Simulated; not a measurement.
An ordered 8-atom cell of B4SbP3 on the zincblende lattice, 8 atoms and 42 valence electrons in a cell of about 105 Å³, was run 7 times, each time on 4 threads of AMD EPYC (Zen 3) (shared host). The times are single readings and vary with the host's load.

```tsv
run	k mesh	irreducible k	cutoff (eV)	plane waves	bands	SCF iterations	wall time	peak host memory (GiB)
relaxation, PBE	8×4×6	60	420	2087	29	46	?	?
relaxation, r2SCAN	8×4×6	60	500	2645	29	27	120 s	0.73
bands, PBE	8×4×6	60	420	2071	27	6	23 s	0.56
single point, r2SCAN	8×4×6	60	500	2645	27	6	?	?
single point, HSE06	4×2×4	18	420	2071	27	17	3.7 min	1.6
single point, PBE+SOC	8×4×6	60	420	2071	54	8	?	?
single point, PBE0	4×2×4	18	420	2071	27	17	4.6 min	1.6
```

Problem. Estimate the missing times and memories.

Solution.

| run | wall time | peak host memory (GiB) |
| --- | --- | --- |
| single point, PBE+SOC | 71 s | 1.2 |
| single point, r2SCAN | 26 s | 0.66 |
| relaxation, PBE | 68 s | 0.52 |

Only the levels marked +SOC include spin-orbit coupling.
